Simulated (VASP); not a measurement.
# C (Im-3m) in VASP: notebook

One crystal, C, is run at these levels: PBE; tasks: single point.

All numbers are computed with VASP 6.6.1; they aren't measurements. Logs are shortened: lines on timing, memory, paths and dates and some standing lists are left out, and cuts for length are marked.

**1. Starting point**

Symmetry: Im-3m, No. 229, cubic system. Conventional cell: a = 2.368 Å, b = 2.368 Å, c = 2.368 Å, α = 90.00°, β = 90.00°, γ = 90.00°. Around C (site symmetry m-3m) lie 8 C at 2.05 Å.

This isn't the form of C at room conditions, which is graphite.

**2. Single point, PBE (z stretched by -1.5 % at fixed volume)**

File INCAR:

```
SYSTEM = C
PREC = Accurate
ENCUT = 520
EDIFF = 1E-7
ISMEAR = -1
SIGMA = 0.03
LREAL = .FALSE.
LASPH = .TRUE.
NELM = 80
ALGO = Normal
ISIF = 2
LWAVE = .FALSE.
LCHARG = .FALSE.
GGA = PE
NBANDS = 8
```

File KPOINTS:

```
regular mesh
0
G
  16 16 16
  0 0 0
```

File POSCAR:

```
C
1.0
   -1.1930522556      1.1930522556      1.1663094968
    1.1930522556     -1.1930522556      1.1663094968
    1.1930522556      1.1930522556     -1.1663094968
C
1
Direct
    0.0000000000      0.0000000000      0.0000000000
```

Potentials or basis: VASP PAW PBE potentials, release 64 (C).

The run is started by

```bash
cat potpaw_PBE.64/C/POTCAR > POTCAR
mpirun -np 1 vasp_std > vasp.out
```

OUTCAR:

```text
SYSTEM = C
   PREC = Accurate
   ENCUT = 520
   EDIFF = 1E-7
   ISMEAR = -1
   LREAL = .FALSE.
   LASPH = .TRUE.
   NELM = 80
   ISIF = 2
   GGA = PE

 ion  position               nearest neighbor table
   1  0.000  0.000  0.000-

  LATTYP: Found a body centered tetragonal cell.
 ALAT       =     2.3861045112
 C/A-ratio  =     0.9775845872

  Lattice vectors:

 A1 = (  -1.1930522556,   1.1930522556,   1.1663094968)
 A2 = (   1.1930522556,  -1.1930522556,   1.1663094968)
 A3 = (   1.1930522556,   1.1930522556,  -1.1663094968)

Analysis of symmetry for initial positions (statically):
=====================================================================
 Subroutine PRICEL returns:
 Original cell was already a primitive cell.

 Routine SETGRP: Setting up the symmetry group for a
 body centered tetragonal supercell.

 Subroutine GETGRP returns: Found 16 space group operations
 (whereof 16 operations were pure point group operations)
 out of a pool of 16 trial point group operations.

The static configuration has the point symmetry D_4h.

Analysis of symmetry for dynamics (positions and initial velocities):
=====================================================================
 Subroutine PRICEL returns:
 Original cell was already a primitive cell.

 Routine SETGRP: Setting up the symmetry group for a
 body centered tetragonal supercell.

 Subroutine GETGRP returns: Found 16 space group operations
 (whereof 16 operations were pure point group operations)
 out of a pool of 16 trial point group operations.

The dynamic configuration has the point symmetry D_4h.

 Subroutine INISYM returns: Found 16 space group operations
 (whereof 16 operations are pure point group operations),
 and found     1 'primitive' translations

----------------------------------------------------------------------------------------

                                     Primitive cell

  volume of cell :       6.6404

  direct lattice vectors                    reciprocal lattice vectors
    -1.193052256  1.193052256  1.166309497     0.000000000  0.419093127  0.428702674
     1.193052256 -1.193052256  1.166309497     0.419093127  0.000000000  0.428702674
     1.193052256  1.193052256 -1.166309497     0.419093127  0.419093127  0.000000000

  length of vectors
     2.051103413  2.051103413  2.051103413     0.599520668  0.599520668  0.592687184

  position of ions in fractional coordinates (direct lattice)
     0.000000000  0.000000000  0.000000000

  ion indices of the primitive-cell ions
   primitive index   ion index
                 1           1

----------------------------------------------------------------------------------------

 KPOINTS: regular mesh

Automatic generation of k-mesh.
 Grid dimensions read from file:
 generate k-points for:   16   16   16

 Generating k-lattice:

  Cartesian coordinates                     Fractional coordinates (reciprocal lattice)
     0.000000000  0.026193320  0.026793917     0.062500000 -0.000000000  0.000000000
     0.026193320  0.000000000  0.026793917    -0.000000000  0.062500000  0.000000000
     0.026193320  0.026193320  0.000000000     0.000000000  0.000000000  0.062500000

  Length of vectors
     0.037470042  0.037470042  0.037042949

  Shift w.r.t. Gamma in fractional coordinates (k-lattice)
     0.000000000  0.000000000  0.000000000

 Subroutine IBZKPT returns following result:
 ===========================================

 Found    349 irreducible k-points:

 Following reciprocal coordinates:
            Coordinates               Weight
  0.000000  0.000000  0.000000      1.000000
  0.062500  0.000000  0.000000      8.000000
  0.125000  0.000000  0.000000      8.000000
  0.187500 -0.000000  0.000000      8.000000
  0.250000  0.000000  0.000000      8.000000
  0.312500 -0.000000  0.000000      8.000000
[... 16 lines left out ...]
 -0.125000  0.062500  0.000000     16.000000
 -0.062500  0.062500  0.000000      4.000000
 [... further k-points ...]
   k-points           NKPTS =    349   k-points in BZ     NKDIM =    349   number of bands    NBANDS=      8
   number of dos      NEDOS =    301   number of ions     NIONS =      1
   total plane-waves  NPLWV =   4096
   dimension x,y,z NGX =    16 NGY =   16 NGZ =   16
   dimension x,y,z NGXF=    32 NGYF=   32 NGZF=   32
   ions per type =               1
   NGX,Y,Z   is equivalent  to a cutoff of  12.97, 12.97, 12.97 a.u.
   NGXF,Y,Z  is equivalent  to a cutoff of  25.94, 25.94, 25.94 a.u.
 SYSTEM =  C
   PREC   = accura    normal or accurate (medium, high low for compatibility)
   ISTART =      0    job   : 0-new  1-cont  2-samecut
   ICHARG =      2    charge: 1-file 2-atom 10-const
   ISPIN  =      1    spin polarized calculation?
   LNONCOLLINEAR =      F non collinear calculations
   LSORBIT =      F    spin-orbit coupling
   LASPH  =      T    aspherical Exc in radial PAW
   ENCUT  =  520.0 eV  38.22 Ry    6.18 a.u.   3.81  3.81  3.81*2*pi/ulx,y,z
   NELM   =     80;   NELMIN=  2; NELMDL= -5     # of ELM steps
   EDIFF  = 0.1E-06   stopping-criterion for ELM
   LREAL  =      F    real-space projection
   EDIFFG = 0.1E-05   stopping-criterion for IOM
   NSW    =      0    number of steps for IOM
   IBRION =     -1    ionic relax: 0-MD 1-quasi-New 2-CG
   NFREE  =      0    steps in history (QN), initial steepest desc. (CG)
   ISIF   =      2    stress and relaxation
   ISYM   =      2    0-nonsym 1-usesym 2-fastsym
   POTIM  = 0.5000    time-step for ionic-motion
   TEBEG  =    0.0;   TEEND  =   0.0 temperature during run
   PSTRESS=    0.0 pullay stress
   NELECT =       4.0000    total number of electrons
   NUPDOWN=      -1.0000    fix difference up-down
   EMIN   =  10.00;   EMAX   =-10.00  energy-range for DOS
   EFERMI =   0.00;   METHOD = LEGACY
   ISMEAR =    -1;   SIGMA  =   0.03  broadening in eV -4-tet -1-fermi 0-gaus
   EFERMI_NEDOS =   21; number of points for ismear=-14 and -15
   IALGO  =     38    algorithm
   IMIX   =      4    mixing-type and parameters
     AMIX     =   0.40;   BMIX     =  1.00
     AMIX_MAG =   1.60;   BMIX_MAG =  1.00
  volume/ion in A,a.u.               =       6.64        44.81
  Fermi-wavevector in a.u.,A,eV,Ry     =   1.382602  2.612739 26.008746  1.911589
  Thomas-Fermi vector in A             =   2.507278
   LORBIT       =      0    0 simple, 1 ext, 2 COOP (PROOUT), +10 PAW based schemes
   GGA     = PE    functional components
   LHFCALC =     F    Hartree Fock is set to
   AEXX    =    0.0000 exact exchange contribution
   IVDW    =     0    specifies the selected vdW correction
   LEPSILON=     F    determine dielectric tensor
   LRPA    =     F    only Hartree local field effects (RPA)
 non-spin polarized calculation
  energy-cutoff  :      520.00
  volume of cell :        6.64
 maximum number of plane-waves:       189
   NGX =  7   NGY =  7   NGZ =  7

 number of electron       4.0000000 magnetization

 Free energy of the ion-electron system (eV)
  ---------------------------------------------------
  ext. energy  EPLUGINS =         0.00000000
  ---------------------------------------------------
  free energy    TOTEN  =        -4.86948499 eV

  energy without entropy =       -4.86826945  energy(sigma->0) =       -4.86887722

 E-fermi :   8.5936     XC(G=0): -13.1564

 val. band max:        8.5790025089   @ k =  -0.3750   0.2500  -0.0000
 cond. band min:       8.5953220621   @ k =  -0.3125   0.3750   0.3125
 fundamental gap:      0.0163195532
 Fermi energy:         8.5935532764

 k-point     1 :       0.0000    0.0000    0.0000
  band No.  band energies     occupation
      1     -11.1108      2.00000
      2      17.6765      0.00000
      3      17.6765      0.00000
      4      17.7706      0.00000
      5      41.2163      0.00000
      6      42.2841      0.00000
      7      42.2841      0.00000
      8      44.0962      0.00000

 k-point     2 :       0.0625    0.0000    0.0000
  band No.  band energies     occupation
      1     -10.9338      2.00000
      2      17.2996      0.00000
      3      17.4259      0.00000
      4      17.6702      0.00000
      5      40.4086      0.00000
      6      40.7613      0.00000
      7      42.4545      0.00000
      8      44.0261      0.00000

 k-point     3 :       0.1250    0.0000    0.0000
  band No.  band energies     occupation
      1     -10.4032      2.00000
      2      16.0616      0.00000
      3      16.7593      0.00000
      4      17.5001      0.00000
      5      37.5187      0.00000
      6      38.2928      0.00000
      7      43.6484      0.00000
      8      44.1495      0.00000

 k-point     4 :       0.1875   -0.0000    0.0000
  band No.  band energies     occupation
      1      -9.5212      2.00000
      2      14.0687      0.00000
      3      15.8669      0.00000
      4      17.2468      0.00000
      5      34.7568      0.00000
      6      36.2010      0.00000
      7      43.1154      0.00000
      8      44.3562      0.00000

 k-point     5 :       0.2500    0.0000    0.0000
  band No.  band energies     occupation
      1      -8.2914      2.00000
      2      11.4997      0.00000
      3      14.9371      0.00000
      4      16.9444      0.00000
      5      32.7738      0.00000
      6      34.4140      0.00000
      7      43.1042      0.00000
      8      44.3533      0.00000

 k-point     6 :       0.3125   -0.0000    0.0000
  band No.  band energies     occupation
      1      -6.7205      2.00000
      2       8.5998      0.89558
      3      14.1063      0.00000
      4      16.6389      0.00000
      5      31.4608      0.00000
      6      32.9990      0.00000
      7      43.5306      0.00000
      8      44.4391      0.00000

 k-point     7 :       0.3750   -0.0000    0.0000
  band No.  band energies     occupation
      1      -4.8186      2.00000
      2       5.5996      2.00000
      3      13.4633      0.00000
      4      16.3787      0.00000
      5      30.6531      0.00000
      6      31.9794      0.00000
      7      43.9153      0.00000
      8      44.9596      0.00000

 k-point     8 :       0.4375   -0.0000    0.0000
  band No.  band energies     occupation
      1      -2.6039      2.00000
      2       2.6699      2.00000
      3      13.0594      0.00000
      4      16.2047      0.00000
      5      30.2194      0.00000
      6      31.3649      0.00000
      7      43.9974      0.00000
      8      45.8615      0.00000

 k-point     9 :       0.5000    0.0000    0.0000
  band No.  band energies     occupation
      1      -0.2739      2.00000
      2       0.0928      2.00000
      3      12.9219      0.00000
      4      16.1435      0.00000
      5      30.0832      0.00000
      6      31.1596      0.00000
      7      44.0149      0.00000
      8      46.3252      0.00000

 k-point    10 :       0.0625    0.0625    0.0000
  band No.  band energies     occupation
      1     -10.5759      2.00000
      2      16.4474      0.00000
      3      17.1173      0.00000
      4      17.4193      0.00000
      5      38.6507      0.00000
      6      38.7161      0.00000
      7      43.0673      0.00000
      8      43.5571      0.00000
[... 78 lines left out ...]
 k-point    18 :      -0.4375    0.0625   -0.0000
  band No.  band energies     occupation
      1      -3.6477      2.00000
      2       4.2612      2.00000
      3      12.8268      0.00000
      4      15.9262      0.00000
      5      30.7001      0.00000
      6      32.0924      0.00000
      7      43.7160      0.00000
      8      45.3702      0.00000

 k-point    19 :      -0.3750    0.0625   -0.0000
  band No.  band energies     occupation
      1      -5.7038      2.00000
      2       7.2277      2.00000
      3      13.3663      0.00000
      4      16.1800      0.00000
      5      31.2639      0.00000
      6      32.8098      0.00000
      7      43.5778      0.00000
      8      44.6468      0.00000

 k-point    20 :      -0.3125    0.0625   -0.0000
  band No.  band energies     occupation
      1      -7.4369      2.00000
      2      10.1639      0.00000
      3      14.1474      0.00000
      4      16.5091      0.00000
      5      32.2240      0.00000
      6      33.8690      0.00000
      7      43.2309      0.00000
      8      44.3251      0.00000

 k-point    21 :      -0.2500    0.0625   -0.0000
  band No.  band energies     occupation
      1      -8.8336      2.00000
      2      12.8399      0.00000
      3      15.1223      0.00000
      4      16.8619      0.00000
      5      33.7226      0.00000
      6      35.2571      0.00000
      7      43.0357      0.00000
      8      44.1568      0.00000

 k-point    22 :      -0.1875    0.0625   -0.0000
  band No.  band energies     occupation
      1      -9.8856      2.00000
      2      14.9746      0.00000
      3      16.2015      0.00000
      4      17.1850      0.00000
      5      35.8775      0.00000
      6      36.9690      0.00000
      7      43.0489      0.00000
      8      43.9505      0.00000

 k-point    23 :      -0.1250    0.0625    0.0000
  band No.  band energies     occupation
      1     -10.5880      2.00000
      2      16.4178      0.00000
      3      17.1295      0.00000
      4      17.4486      0.00000
      5      38.3602      0.00000
      6      39.1494      0.00000
      7      42.9987      0.00000
      8      43.7349      0.00000

 k-point    24 :      -0.0625    0.0625    0.0000
  band No.  band energies     occupation
      1     -10.9378      2.00000
      2      17.2215      0.00000
      3      17.5375      0.00000
      4      17.6404      0.00000
      5      40.1269      0.00000
      6      41.1145      0.00000
      7      42.8882      0.00000
      8      43.7057      0.00000

 [... further k-points ...]

------------------------ aborting loop because EDIFF is reached ----------------------------------------

  FORCE on cell =-STRESS in cart. coord.  units (eV):
  Direction    XX          YY          ZZ          XY          YZ          ZX
  --------------------------------------------------------------------------------------
  -------------------------------------------------------------------------------------
  Total        0.0996083      0.0996083     -0.1921177      0.0000000     -0.0000000      0.0000000
  in kB       24.0332913     24.0332913    -46.3537906      0.0000000     -0.0000000      0.0000000
  external PRESSURE =       0.5709306 kB  Pullay stress =       0.0000000 kB

 VOLUME and BASIS-vectors are now :
 -----------------------------------------------------------------------------
  energy-cutoff  :      520.00
  volume of cell :        6.64
      direct lattice vectors                 reciprocal lattice vectors
    -1.193052256  1.193052256  1.166309497     0.000000000  0.419093127  0.428702674
     1.193052256 -1.193052256  1.166309497     0.419093127  0.000000000  0.428702674
     1.193052256  1.193052256 -1.166309497     0.419093127  0.419093127  0.000000000

 POSITION                                       TOTAL-FORCE (eV/Angst)
 -----------------------------------------------------------------------------------
      0.00000      0.00000      0.00000         0.000000      0.000000      0.000000
 -----------------------------------------------------------------------------------
    total drift:                               -0.000000      0.000000     -0.000000

  FREE ENERGIE OF THE ION-ELECTRON SYSTEM (eV)
  ---------------------------------------------------
  free  energy   TOTEN  =        -4.8694849937 eV

  energy  without entropy=       -4.8682694541  energy(sigma->0) =       -4.86887722
```

Run time: 7.6 s. Hardware: 1 thread of Intel Xeon Platinum 8488C (Sapphire Rapids), shared host; peak memory 0.12 GiB.

What came out:

- Free energy: -4.8695 eV
- Pressure: 0.1 GPa
- Band gap on the k mesh: none (metal or under the smearing width)

**3. Single point, PBE**

File INCAR:

```
SYSTEM = C
PREC     = Accurate       ! precision mode
ENCUT    = 520            ! plane-wave cutoff, eV
EDIFF    = 1E-7           ! SCF threshold, eV
ISMEAR   = -1             ! smearing method
SIGMA    = 0.15           ! smearing width, eV
LREAL    = .FALSE.        ! projectors in reciprocal space
LASPH    = .TRUE.         ! aspherical terms in the spheres
NELM     = 60             ! most SCF steps
ALGO     = Normal         ! electronic algorithm
ISIF     = 2              ! what is computed and relaxed
LWAVE    = .FALSE.        ! write WAVECAR
LCHARG   = .FALSE.        ! write CHGCAR
GGA      = PE             ! functional
NBANDS   = 8              ! bands
```

File KPOINTS:

```
Automatic mesh
0
G
  16 16 16
  0 0 0
```

File POSCAR:

```
C
1.0
   -1.1840705551      1.1840705551      1.1840705551
    1.1840705551     -1.1840705551      1.1840705551
    1.1840705551      1.1840705551     -1.1840705551
C
1
Direct
    0.0000000000      0.0000000000      0.0000000000
```

Potentials or basis: VASP PAW PBE potentials, release 64 (C).

The run is started by

```bash
cat potpaw_PBE.64/C/POTCAR > POTCAR
mpirun -np 1 vasp_std > vasp.out
```

Wall time 3.7 s (1 thread of Intel Xeon Platinum 8488C (Sapphire Rapids), shared host); peak memory 0.11 GiB.

Results (log left out):

```yaml
Free_energy: -4.8832 eV
Pressure: 1.1 GPa
Band_gap_on_the_k_mesh: none (metal or under the smearing width)
```

Levels at points of the mesh, in eV from the Fermi level:
```
           k point  band 1  band 2  band 3  band 4  band 5  band 6  band 7
(0.00, 0.00, 0.00)  -19.69    9.14    9.14    9.14   33.34   33.34   33.34
(0.50, 0.00, 0.00)   -8.89   -8.60    4.46    7.72   21.77   22.88   35.38
(0.50, 0.50, 0.50)   -1.56   -1.56   -1.56    0.66   12.00   12.00   43.75
```
